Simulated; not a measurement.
# Structure optimisation: lanthanum, omega (AlB2-type)

Computed with an electronic-structure code, DFT, PBE, plane waves (420 eV) with PAW, scalar-relativistic.

k-point mesh 6×6×9, Fermi-Dirac smearing 0.05 eV, starting moments 1.00 ×3 μB. Cell and atoms relax.

Starting structure:

```
La
1.0
     5.95745    0.00000    0.00000
    -2.97873    5.15931    0.00000
     0.00000    0.00000    3.65192
La
3
Direct
  0.00000 0.00000 0.00000
  0.33333 0.66667 0.50000
  0.66667 0.33333 0.50000
```

Q: What cell does the relaxation end in?

A: P6/mmm with a = 5.954 Å, c = 3.623 Å (c/a = 0.609); 37.07 Å³ per atom against 37.42 at the start (-0.9 %).

Q: How much energy does the relaxation gain?

A: 0.3 meV per atom.

Path of the relaxation (the plane waves are chosen anew near the end, which can shift the energy a little):

```csv
step,E − E(final) (meV/atom),V (Å³/atom),P (GPa),max force (eV/Å)
0,0.34,37.416,-0.21,0.000
1,0.08,37.194,-0.06,0.000
2,-0.01,37.075,0.01,0.000
3,0.00,37.075,0.01,0.000
```

Q: Which magnetic state does it end in?

A: non-magnetic.

Cost: a run of the PBE relaxation behind this (3 atoms in its input) took 30 s of wall time on 2 threads of Arm Neoverse V2, with a peak memory of 0.45 GiB. The host was shared with other jobs. The program was a development build.
